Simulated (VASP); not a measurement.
# Si (P6_3/mmc) in VASP: a series of runs

Runs on Si. Level: PBE. Tasks: single point, relaxation of cell and atoms.

All numbers are computed with VASP 6.6.1; they aren't measurements. Logs are shortened: lines on timing, memory, paths and dates and some standing lists are left out, and cuts for length are marked.

### Step 1. The cell of the first run

Symmetry: P6_3/mmc, No. 194, hexagonal system. Conventional cell: a = 2.738 Å, b = 2.738 Å, c = 4.444 Å, α = 90.00°, β = 90.00°, γ = 120.00°. Si (site symmetry -6m2) has 12 Si at 2.73 to 2.74 Å within 3.6 Å.

### Step 2. Single point, PBE

INCAR reads:

```
SYSTEM = Si
  PREC = Accurate
  ENCUT = 520
  EDIFF = 1E-6
  ISMEAR = -1
  SIGMA = 0.05
  LREAL = .False.
  LASPH = .True.
  NELM = 60
  ALGO = Normal
  ISIF = 2
  LWAVE = .False.
  LCHARG = .True.
  GGA = PE
  LELF = .True.
  LVHAR = .True.
  NBANDS = 11
```

KPOINTS reads:

```
regular mesh
0
Gamma
  9 9 5
  0 0 0
```

POSCAR reads:

```
Si
1.0
    2.7384610071      0.0000000000      0.0000000000
   -1.3692305035      2.3715767994      0.0000000000
    0.0000000000      0.0000000000      4.4437734909
Si
2
Direct
    0.3333333333      0.6666666667      0.2500000000
    0.6666666667      0.3333333333      0.7500000000
```

Potentials or basis: VASP PAW PBE potentials, release 64 (Si).

Launch:

```bash
$ cat potpaw_PBE.64/Si/POTCAR > POTCAR
$ mpirun -np 1 vasp_std > vasp.out
```

OUTCAR:

```text
SYSTEM = Si
   PREC = Accurate
   ENCUT = 520
   EDIFF = 1E-6
   ISMEAR = -1
   LREAL = .False.
   LASPH = .True.
   NELM = 60
   ISIF = 2
   GGA = PE

 ion  position               nearest neighbor table
   1  0.333  0.667  0.250-   2 2.73   2 2.73   2 2.73   2 2.73   2 2.73   2 2.73
   2  0.667  0.333  0.750-   1 2.73   1 2.73   1 2.73   1 2.73   1 2.73   1 2.73

  LATTYP: Found a hexagonal cell.
 ALAT       =     2.7384610071
 C/A-ratio  =     1.6227265896

  Lattice vectors:

 A1 = (   2.7384610071,   0.0000000000,   0.0000000000)
 A2 = (  -1.3692305035,   2.3715767994,   0.0000000000)
 A3 = (   0.0000000000,   0.0000000000,   4.4437734909)

Analysis of symmetry for initial positions (statically):
=====================================================================
 Subroutine PRICEL returns:
 Original cell was already a primitive cell.

 Routine SETGRP: Setting up the symmetry group for a
 hexagonal supercell.

 Subroutine GETGRP returns: Found 24 space group operations
 (whereof 12 operations were pure point group operations)
 out of a pool of 24 trial point group operations.

The static configuration has the point symmetry D_3d.
 The point group associated with its full space group is D_6h.

Analysis of symmetry for dynamics (positions and initial velocities):
=====================================================================
 Subroutine PRICEL returns:
 Original cell was already a primitive cell.

 Routine SETGRP: Setting up the symmetry group for a
 hexagonal supercell.

 Subroutine GETGRP returns: Found 24 space group operations
 (whereof 12 operations were pure point group operations)
 out of a pool of 24 trial point group operations.

The dynamic configuration has the point symmetry D_3d.
 The point group associated with its full space group is D_6h.

 Subroutine INISYM returns: Found 24 space group operations
 (whereof 12 operations are pure point group operations),
 and found     1 'primitive' translations

----------------------------------------------------------------------------------------

                                     Primitive cell

  volume of cell :      28.8600

  direct lattice vectors                    reciprocal lattice vectors
     2.738461007  0.000000000  0.000000000     0.365168610  0.210830195  0.000000000
[... 85 lines left out ...]
   NELM   =     60;   NELMIN=  2; NELMDL= -5     # of ELM steps
   EDIFF  = 0.1E-05   stopping-criterion for ELM
   LREAL  =      F    real-space projection
   EDIFFG = 0.1E-04   stopping-criterion for IOM
   NSW    =      0    number of steps for IOM
   IBRION =     -1    ionic relax: 0-MD 1-quasi-New 2-CG
   NFREE  =      0    steps in history (QN), initial steepest desc. (CG)
   ISIF   =      2    stress and relaxation
   ISYM   =      2    0-nonsym 1-usesym 2-fastsym
   POTIM  = 0.5000    time-step for ionic-motion
   TEBEG  =    0.0;   TEEND  =   0.0 temperature during run
   PSTRESS=    0.0 pullay stress
   NELECT =       8.0000    total number of electrons
   NUPDOWN=      -1.0000    fix difference up-down
   EMIN   =  10.00;   EMAX   =-10.00  energy-range for DOS
   EFERMI =   0.00;   METHOD = LEGACY
   ISMEAR =    -1;   SIGMA  =   0.05  broadening in eV -4-tet -1-fermi 0-gaus
   EFERMI_NEDOS =   21; number of points for ismear=-14 and -15
   IALGO  =     38    algorithm
   IMIX   =      4    mixing-type and parameters
     AMIX     =   0.40;   BMIX     =  1.00
     AMIX_MAG =   1.60;   BMIX_MAG =  1.00
  volume/ion in A,a.u.               =      14.43        97.38
  Fermi-wavevector in a.u.,A,eV,Ry     =   1.067430  2.017151 15.502585  1.139408
  Thomas-Fermi vector in A             =   2.203047
   LORBIT       =      0    0 simple, 1 ext, 2 COOP (PROOUT), +10 PAW based schemes
   GGA     = PE    functional components
   LHFCALC =     F    Hartree Fock is set to
   AEXX    =    0.0000 exact exchange contribution
   IVDW    =     0    specifies the selected vdW correction
   LEPSILON=     F    determine dielectric tensor
   LRPA    =     F    only Hartree local field effects (RPA)
 non-spin polarized calculation
  energy-cutoff  :      520.00
  volume of cell :       28.86
 maximum number of plane-waves:       789
   NGX = 11   NGY = 11   NGZ = 17

 number of electron       8.0000000 magnetization

 Free energy of the ion-electron system (eV)
  ---------------------------------------------------
  ext. energy  EPLUGINS =         0.00000000
  ---------------------------------------------------
  free energy    TOTEN  =        -9.84909858 eV

  energy without entropy =       -9.84365103  energy(sigma->0) =       -9.84637480

 E-fermi :  10.3156     XC(G=0): -11.2061

 val. band max:       10.3027214418   @ k =   0.4444  -0.0000   0.0000
 cond. band min:      10.3850647456   @ k =   0.3333   0.1111   0.2000
 fundamental gap:      0.0823433038
 Fermi energy:        10.3156476450

 k-point     1 :       0.0000    0.0000    0.0000
  band No.  band energies     occupation
      1      -4.2742      2.00000
      2       2.6765      2.00000
      3       3.2682      2.00000
      4      18.2288      0.00000
      5      18.2288      0.00000
      6      19.7266      0.00000
      7      19.7266      0.00000
      8      21.6897      0.00000
      9      21.8110      0.00000
     10      22.6250      0.00000
     11      23.8541      0.00000
[... 309 lines left out ...]
 k-point    24 :       0.3333    0.3333    0.2000
  band No.  band energies     occupation
      1       4.1236      2.00000
      2       4.1236      2.00000
      3       5.1918      2.00000
      4       8.3368      2.00000
      5       8.3368      2.00000
      6       9.1803      2.00000
      7      13.7385      0.00000
      8      13.7385      0.00000
      9      15.6169      0.00000
     10      25.2729      0.00000
     11      25.2729      0.00000

 [... further k-points ...]
[... 5 lines left out ...]
  --------------------------------------------------------------------------------------
  -------------------------------------------------------------------------------------
  Total       -0.0060736     -0.0060736     -0.0018779     -0.0000000     -0.0000000      0.0000000
  in kB       -0.3371797     -0.3371797     -0.1042525     -0.0000000     -0.0000000      0.0000000
  external PRESSURE =      -0.2595373 kB  Pullay stress =       0.0000000 kB

 VOLUME and BASIS-vectors are now :
 -----------------------------------------------------------------------------
  energy-cutoff  :      520.00
  volume of cell :       28.86
      direct lattice vectors                 reciprocal lattice vectors
     2.738461007  0.000000000  0.000000000     0.365168610  0.210830195  0.000000000
    -1.369230504  2.371576799  0.000000000     0.000000000  0.421660391  0.000000000
     0.000000000  0.000000000  4.443773491     0.000000000  0.000000000  0.225033972

 POSITION                                       TOTAL-FORCE (eV/Angst)
 -----------------------------------------------------------------------------------
     -0.00000      1.58105      1.11094         0.000000     -0.000000      0.000000
      1.36923      0.79053      3.33283        -0.000000      0.000000      0.000000
 -----------------------------------------------------------------------------------
    total drift:                                0.000000     -0.000000      0.000000

  FREE ENERGIE OF THE ION-ELECTRON SYSTEM (eV)
  ---------------------------------------------------
  free  energy   TOTEN  =        -9.8490985776 eV

  energy  without entropy=       -9.8436510324  energy(sigma->0) =       -9.84637480
```

OSZICAR:

```text
N       E                     dE             d eps       ncg     rms          rms(c)
DAV:   1     0.528529738848E+01    0.52853E+01   -0.33750E+03   792   0.610E+02
DAV:   2    -0.941923441574E+01   -0.14705E+02   -0.13832E+02  1058   0.829E+01
DAV:   3    -0.988603120453E+01   -0.46680E+00   -0.46479E+00  1083   0.116E+01
DAV:   4    -0.988823176787E+01   -0.22006E-02   -0.22003E-02   954   0.896E-01
DAV:   5    -0.988823982927E+01   -0.80614E-05   -0.80610E-05  1024   0.523E-02    0.376E+00
DAV:   6    -0.986324155267E+01    0.24998E-01   -0.73196E-03   932   0.408E-01    0.208E+00
DAV:   7    -0.984918644906E+01    0.14055E-01   -0.14045E-02   905   0.561E-01    0.146E-01
DAV:   8    -0.984909796707E+01    0.88482E-04   -0.18266E-04  1121   0.931E-02    0.182E-02
DAV:   9    -0.984909857760E+01   -0.61053E-06   -0.21118E-06   937   0.863E-03
   1 F= -.98490986E+01 E0= -.98463748E+01  d E =-.544755E-02
```

It took 10 s on 1 thread of Intel Xeon 8259CL, shared host; peak memory 0.13 GiB.

What came out:

```
Free energy            : -9.8491 eV
Pressure               : 0.0 GPa
Band gap on the k mesh : zero (band 4 reaches 18.23 eV, above the bottom of band 5 at 6.40 eV)
```

### Step 3. Single point, PBE

This run uses another cell than the first one, of 14.14 Å³/atom, 0.980 times its volume.

INCAR reads:

```
SYSTEM = Si
PREC = Accurate
ENCUT = 520
EDIFF = 1E-6
ISMEAR = -1
SIGMA = 0.05
LREAL = .FALSE.
LASPH = .TRUE.
NELM = 60
ALGO = Normal
ISIF = 2
LWAVE = .FALSE.
LCHARG = .FALSE.
GGA = PE
NBANDS = 11
```

KPOINTS reads:

```
Automatic mesh
0
G
  9 9 5
  0 0 0
```

POSCAR reads:

```
Si
1.0
    2.7200815203      0.0000000000      0.0000000000
   -1.3600407602      2.3556596970      0.0000000000
    0.0000000000      0.0000000000      4.4139486091
Si
2
Direct
    0.3333333333      0.6666666667      0.2500000000
    0.6666666667      0.3333333333      0.7500000000
```

Potentials or basis: VASP PAW PBE potentials, release 64 (Si).

Launch:

```bash
$ cat potpaw_PBE.64/Si/POTCAR > POTCAR
$ mpirun -np 1 vasp_std > vasp.out
```

It took 11 s on 1 thread of Intel Xeon 8259CL, shared host; peak memory 0.13 GiB.

It converged, with:

| Item | Value |
| --- | --- |
| Free energy | -9.8460 eV |
| Pressure | 1.7 GPa |
| Band gap on the k mesh | zero (band 4 reaches 18.65 eV, above the bottom of band 5 at 6.65 eV) |

Stress tensor (GPa, compression positive):
```
1.80 0.00 0.00
0.00 1.80 0.00
0.00 0.00 1.60
```

Levels at points of the mesh, in eV from the Fermi level:
```csv
k point,band 1,band 2,band 3,band 4,band 5,band 6,band 7,band 8
"(0.00, 0.00, 0.00)",-14.78,-7.70,-7.18,8.06,8.06,9.53,9.53,11.56
```

### Step 4. Single point, PBE

This run uses another cell than the first one, of 14.72 Å³/atom, 1.020 times its volume.

INCAR reads:

```
SYSTEM = Si
PREC = Accurate ; ENCUT = 520
EDIFF = 1E-7 ; ISMEAR = -1
SIGMA = 0.05 ; LREAL = .False.
LASPH = .True. ; NELM = 100
ALGO = Normal ; ISIF = 2
LWAVE = .False. ; LCHARG = .True.
GGA = PE ; LELF = .True.
LVHAR = .True. ; NBANDS = 11
```

KPOINTS reads:

```
regular mesh
0
Gamma
  9 9 5
  0 0 0
```

POSCAR reads:

```
Si
1.0
    2.7565970389      0.0000000000      0.0000000000
   -1.3782985195      2.3872830637      0.0000000000
    0.0000000000      0.0000000000      4.4732033121
Si
2
Direct
    0.3333333333      0.6666666667      0.2500000000
    0.6666666667      0.3333333333      0.7500000000
```

Launch:

```bash
$ cat potpaw_PBE.64/Si/POTCAR > POTCAR
$ mpirun -np 1 vasp_std > vasp.out
```

Run time: 15 s. Hardware: 1 thread of Intel Xeon 8259CL, shared host; peak memory 0.14 GiB.

The run converged. Its results:

| Property | Result |
| --- | --- |
| Free energy | -9.8461 eV |
| Pressure | -1.7 GPa |
| Band gap on the k mesh | zero (band 4 reaches 17.82 eV, above the bottom of band 5 at 6.15 eV) |

Levels at points of the mesh, in eV from the Fermi level:
| k point | band 1 | band 2 | band 3 | band 4 | band 5 | band 6 | band 7 | band 8 |
| --- | --- | --- | --- | --- | --- | --- | --- | --- |
| (0.00, 0.00, 0.00) | -14.39 | -7.57 | -6.91 | 7.78 | 7.78 | 9.30 | 9.30 | 11.14 |

### Step 5. Relaxation of cell and atoms, PBE

INCAR reads:

```
ALGO = Normal
EDIFF = 1E-7
EDIFFG = -0.02
ENCUT = 600
GGA = PE
IBRION = 2
ISIF = 3
ISMEAR = -1
LASPH = T
LCHARG = F
LREAL = F
LWAVE = F
NELM = 60
NSW = 80
PREC = Accurate
SIGMA = 0.05
```

KPOINTS reads:

```
k-points
0
Gamma
  9 9 5
```

POSCAR reads:

```
Si
1.0
    2.7384610071      0.0000000000      0.0000000000
   -1.3692305035      2.3715767994      0.0000000000
    0.0000000000      0.0000000000      4.4437734909
Si
2
Direct
    0.3333333333      0.6666666667      0.2500000000
    0.6666666667      0.3333333333      0.7500000000
```

Potentials or basis: VASP PAW PBE potentials, release 64 (Si).

Launch:

```bash
$ cat potpaw_PBE.64/Si/POTCAR > POTCAR
$ mpirun -np 1 vasp_std > vasp.out
```

OUTCAR:

```text
EDIFF = 1E-7
   EDIFFG = -0.02
   ENCUT = 600
   GGA = PE
   IBRION = 2
   ISIF = 3
   ISMEAR = -1
   LASPH = T
   LREAL = F
   NELM = 60
   NSW = 80
   PREC = Accurate

 ion  position               nearest neighbor table
   1  0.333  0.667  0.250-   2 2.73   2 2.73   2 2.73   2 2.73   2 2.73   2 2.73
   2  0.667  0.333  0.750-   1 2.73   1 2.73   1 2.73   1 2.73   1 2.73   1 2.73

  LATTYP: Found a hexagonal cell.
 ALAT       =     2.7384610071
 C/A-ratio  =     1.6227265896

  Lattice vectors:

 A1 = (   2.7384610071,   0.0000000000,   0.0000000000)
[... 446 lines left out ...]
      5       8.3367      2.00000
      6       9.1801      2.00000
      7      13.7383      0.00000
      8      13.7383      0.00000

 [... further k-points ...]
[... 5 lines left out ...]
  --------------------------------------------------------------------------------------
  -------------------------------------------------------------------------------------
  Total       -0.0044574     -0.0044574      0.0009493     -0.0000000      0.0000000      0.0000000
  in kB       -0.2474569     -0.2474569      0.0527024     -0.0000000      0.0000000      0.0000000
  external PRESSURE =      -0.1474038 kB  Pullay stress =       0.0000000 kB

 VOLUME and BASIS-vectors are now :
 -----------------------------------------------------------------------------
  energy-cutoff  :      600.00
  volume of cell :       28.86
      direct lattice vectors                 reciprocal lattice vectors
     2.738461007  0.000000000  0.000000000     0.365168610  0.210830195  0.000000000
    -1.369230504  2.371576799  0.000000000     0.000000000  0.421660391  0.000000000
     0.000000000  0.000000000  4.443773491     0.000000000  0.000000000  0.225033972

 POSITION                                       TOTAL-FORCE (eV/Angst)
 -----------------------------------------------------------------------------------
     -0.00000      1.58105      1.11094         0.000000      0.000000      0.000000
      1.36923      0.79053      3.33283         0.000000     -0.000000      0.000000
 -----------------------------------------------------------------------------------
    total drift:                                0.000000     -0.000000      0.000000

  FREE ENERGIE OF THE ION-ELECTRON SYSTEM (eV)
  ---------------------------------------------------
  free  energy   TOTEN  =        -9.8491168475 eV

  energy  without entropy=       -9.8436707575  energy(sigma->0) =       -9.84639380

 reached required accuracy - stopping structural energy minimisation
```

OSZICAR:

```text
N       E                     dE             d eps       ncg     rms          rms(c)
DAV:   1     0.682198257852E+01    0.68220E+01   -0.38460E+03   576   0.940E+02
DAV:   2    -0.958460432411E+01   -0.16407E+02   -0.16076E+02   848   0.816E+01
DAV:   3    -0.988749310673E+01   -0.30289E+00   -0.29503E+00   824   0.120E+01
DAV:   4    -0.988825128688E+01   -0.75818E-03   -0.75706E-03   880   0.675E-01
DAV:   5    -0.988825283396E+01   -0.15471E-05   -0.15473E-05   816   0.206E-02    0.376E+00
DAV:   6    -0.986326074202E+01    0.24992E-01   -0.80123E-03   696   0.560E-01    0.208E+00
DAV:   7    -0.984921773740E+01    0.14043E-01   -0.15141E-02   680   0.764E-01    0.143E-01
DAV:   8    -0.984911703263E+01    0.10070E-03   -0.13785E-04   928   0.107E-01    0.220E-02
DAV:   9    -0.984911833664E+01   -0.13040E-05   -0.17411E-06   696   0.108E-02    0.287E-03
DAV:  10    -0.984911693535E+01    0.14013E-05   -0.92636E-08   824   0.205E-03    0.216E-03
DAV:  11    -0.984911684745E+01    0.87898E-07   -0.39459E-09   368   0.563E-04
   1 F= -.98491168E+01 E0= -.98463938E+01  d E =-.984912E+01
```

Wall time 21 s (1 thread of AMD EPYC 7R13, shared host); peak memory 0.11 GiB.

Results:

```yaml
Free_energy: -9.8491 eV
Pressure_after_relaxing: 0.0 GPa
Band_gap_on_the_k_mesh: zero (band 4 reaches 18.23 eV, above the bottom of band 5 at 6.40 eV)
```

Final structure:
```cif
data_structure
_symmetry_space_group_name_H-M 'P 1'
_symmetry_Int_Tables_number 1
_cell_length_a 2.7385
_cell_length_b 2.7385
_cell_length_c 4.4438
_cell_angle_alpha 90.000
_cell_angle_beta 90.000
_cell_angle_gamma 120.000
_cell_volume 28.86
loop_
_atom_site_label
_atom_site_type_symbol
_atom_site_fract_x
_atom_site_fract_y
_atom_site_fract_z
_atom_site_occupancy
Si1 Si 0.33333 0.66667 0.25000 1
Si2 Si 0.66667 0.33333 0.75000 1
```

Levels at points of the mesh, in eV from the Fermi level:
```tsv
k point	band 1	band 2	band 3	band 4	band 5	band 6	band 7	band 8
(0.00, 0.00, 0.00)	-14.59	-7.64	-7.05	7.91	7.91	9.41	9.41	11.43
```

Caveat: the relaxation stopped at its first step, so nothing moved.

### Step 6. Relaxation of cell and atoms, PBE

This run uses another cell than the first one, of 15.36 Å³/atom, 1.064 times its volume.

INCAR reads:

```
PREC = Accurate
ENCUT = 600
EDIFF = 1E-6
ISMEAR = -1
SIGMA = 0.05
LREAL = False
LASPH = True
NELM = 60
ALGO = Normal
ISIF = 3
LWAVE = False
LCHARG = False
GGA = PE
IBRION = 2
NSW = 80
EDIFFG = -0.02
```

KPOINTS reads:

```
Automatic mesh
0
Gamma
  9 9 5
```

POSCAR reads:

```
Si
1.0
    2.7900000000      0.0000000000      0.0000000000
   -1.3950000000      2.4162108766      0.0000000000
    0.0000000000      0.0000000000      4.5560700000
Si
2
Direct
    0.3333333333      0.6666666667      0.2500000000
    0.6666666667      0.3333333333      0.7500000000
```

Potentials or basis: VASP PAW PBE potentials, release 64 (Si).

Launch:

```bash
$ cat potpaw_PBE.64/Si/POTCAR > POTCAR
$ mpirun -np 1 vasp_std > vasp.out
```

Run time: 48 s. Hardware: 1 thread of AMD EPYC 7R13, shared host; peak memory 0.12 GiB.

Results (log left out):

| Quantity | Value |
| --- | --- |
| Free energy | -9.8492 eV |
| Relaxed volume | 14.44 Å³/atom |
| Relaxed cell | a = 2.739 Å, b = 2.739 Å, c = 4.446 Å, α = 90.00°, β = 90.00°, γ = 120.00° |
| Space group after relaxing (to 0.05 Å) | P6_3/mmc (No. 194) |
| Energy gained by relaxing | 15.2 meV/atom |
| Ionic steps | 6 |
| Pressure after relaxing | -0.1 GPa |
| Band gap on the k mesh | zero (band 4 reaches 18.22 eV, above the bottom of band 5 at 6.39 eV) |

The path:
| step | energy change (eV) | largest force (eV/Å) | pressure (GPa) | volume (Å³) |
| --- | --- | --- | --- | --- |
| 1 | 0.0000 | 0.0000 | -4.89 | 30.71 |
| 2 | -0.0299 | 0.0000 | 0.51 | 28.68 |
| 3 | -0.0303 | 0.0000 | -0.03 | 28.87 |
| 4 | -0.0303 | 0.0000 | -0.14 | 28.90 |
| 5 | -0.0303 | 0.0000 | -0.04 | 28.87 |
| 6 | -0.0303 | 0.0000 | -0.08 | 28.88 |

Final structure:
```
Si
1.0
     2.73898    0.00000    0.00000
    -1.36949    2.37203    0.00000
     0.00000    0.00000    4.44558
Si
2
Direct
  0.33333 0.66667 0.25000
  0.66667 0.33333 0.75000
```

Levels at points of the mesh, in eV from the Fermi level:
```
           k point  band 1  band 2  band 3  band 4  band 5  band 6  band 7  band 8
(0.00, 0.00, 0.00)  -14.58   -7.64   -7.04    7.91    7.91    9.41    9.41   11.36
```

### Step 7. Summary

| task | cell | cutoff (eV) | gap on the mesh (eV) | pressure (GPa) |
| --- | --- | --- | --- | --- |
| single point | a = 2.738, b = 2.738, c = 4.444 Å, angles 90.0, 90.0, 120.0°, 2 atoms | 520 | none | 0.0 |
| single point | a = 2.720, b = 2.720, c = 4.414 Å, angles 90.0, 90.0, 120.0°, 2 atoms | 520 | none | 1.7 |
| single point | a = 2.757, b = 2.757, c = 4.473 Å, angles 90.0, 90.0, 120.0°, 2 atoms | 520 | none | -1.7 |
| relaxation of cell and atoms | relaxed from a = 2.738, b = 2.738, c = 4.444 Å, angles 90.0, 90.0, 120.0°, 2 atoms | 600 | none | 0.0 |
| relaxation of cell and atoms | relaxed from a = 2.790, b = 2.790, c = 4.556 Å, angles 90.0, 90.0, 120.0°, 2 atoms | 600 | none | -0.1 |

Alike in all rows: level PBE; potentials or basis VASP PAW PBE potentials, release 64 (Si); no spin polarisation; k mesh 9 × 9 × 5; smearing fermi-dirac 0.05 eV.

Caveats: the relaxation stopped at its first step, so nothing moved (some runs).

Absolute energies hang on the potentials; compare differences alone.
